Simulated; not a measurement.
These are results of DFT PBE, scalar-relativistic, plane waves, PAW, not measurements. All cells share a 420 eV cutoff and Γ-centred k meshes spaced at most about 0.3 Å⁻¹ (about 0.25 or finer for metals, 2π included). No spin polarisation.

All energies are static (0 K, no zero-point motion).

Question: Which of these relaxed structures of In4S3 is the lowest in energy?
A.

```
In S
1.0
     2.00254    1.15617   12.50477
    -2.00254    1.15617   12.50477
     0.00000   -2.31234   12.50477
In S
4 3
Direct
  0.13662 0.13662 0.13662
  0.86338 0.86338 0.86338
  0.71121 0.71121 0.71121
  0.28879 0.28879 0.28879
  0.43162 0.43162 0.43162
  0.56838 0.56838 0.56838
  0.00000 0.00000 0.00000
```

B.

```
In S
1.0
     1.98295    1.14486   12.86471
    -1.98295    1.14486   12.86471
     0.00000   -2.28972   12.86471
In S
4 3
Direct
  0.14242 0.14242 0.14242
  0.86704 0.86704 0.86704
  0.71771 0.71771 0.71771
  0.28780 0.28780 0.28780
  0.43745 0.43745 0.43745
  0.57694 0.57694 0.57694
  0.98923 0.98923 0.98923
```

C.

```
In S
1.0
     3.89998    0.00000    0.00000
    -1.94999    3.37748    0.00000
     0.00000    0.00000   16.46947
In S
4 3
Direct
  0.66667 0.33333 0.91409
  0.66667 0.33333 0.08591
  0.33333 0.66667 0.60929
  0.33333 0.66667 0.39071
  0.00000 0.00000 0.84166
  0.00000 0.00000 0.15834
  0.66667 0.33333 0.50000
```

D.

```
In S
1.0
     3.89813   -6.19794    0.00000
     3.89813    6.19794    0.00000
     0.00000    0.00000    3.87432
In S
4 3
Cartesian
  5.6025 0.0000 1.9372
  2.1938 0.0000 1.9372
  3.8981 3.4275 0.0000
  3.8981 -3.4275 0.0000
  1.9491 -3.0990 1.9372
  1.9491 3.0990 1.9372
  0.0000 0.0000 0.0000
```

E.

```
In S
1.0
     3.89347    0.00000    0.00000
    -1.94673    3.37184    0.00000
     0.00000    0.00000   13.58015
In S
4 3
Direct
  0.33333 0.66667 0.37111
  0.66667 0.33333 0.62889
  0.66667 0.33333 0.91299
  0.33333 0.66667 0.08701
  0.00000 0.00000 0.18864
  0.00000 0.00000 0.81136
  0.00000 0.00000 0.50000
```

Answer: C. The next of these, B, lies 31 meV/atom higher. Forms: C P-6m2; B R3m; A R-3m; E P-3m1; D Cmmm. Counting S atoms around In (those within 1.25 times the shortest such distance or 1.15 times the sum of covalent radii; a plus sign parts nearer from farther groups; the shortest distance is added where it is long for a bond; a slash parts the counts of unlike sites): C has In 3; B has In 3/6/6 from 3.1 Å; A has In 3/6; E has In 3/3+3; D has In 4 from 2.9 Å/5. Origin: A, C, D and E, invented; B, invented, then shaken at random and relaxed again.

The k mesh leaves some 4 meV/atom of noise in the energy of each metallic cell. Weakly bound directions are ill-defined at this level, which has no dispersion term (P-6m2), and this can change margins and order among such cells. Cells relaxed within their symmetry can be saddle points. Some structure types and database cells were kept out of the candidates from the start, so a known form may be missing.
